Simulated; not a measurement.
# Equation of state of potassium, dhcp

All numbers below come from DFT, r2SCAN, plane waves (500 eV) with PAW, scalar-relativistic. The PAW files were generated under PBE, with cores re-solved for the functional.

The cell is scaled uniformly from the relaxed one, with fractional coordinates and shape fixed. Energies are extrapolated to zero smearing, pressures are those at the given smearing. Magnetic state: spin not included.

| V (Å³/atom) | E − E₀ (meV/atom) | P (GPa) |
| --- | --- | --- |
| 67.325 | 15.3 | 0.59 |
| 70.385 | 6.6 | 0.36 |
| 73.445 | 1.7 | 0.18 |
| 76.505 | 0.0 | 0.02 |
| 79.565 | 1.0 | -0.10 |
| 82.626 | 4.3 | -0.21 |
| 85.686 | 9.3 | -0.30 |

Question: Fit a third-order Birch-Murnaghan equation.

Answer: V₀ = 76.79 Å³/atom, B₀ = 3.4 GPa, B₀′ = 3.7.

Timing: 7 timed runs behind this (r2SCAN equation of state) took 24 to 34 s of wall time each (median 29 s), on one thread of Intel Xeon Platinum 8259CL (Skylake/Cascade Lake). Shared hosts; development build.
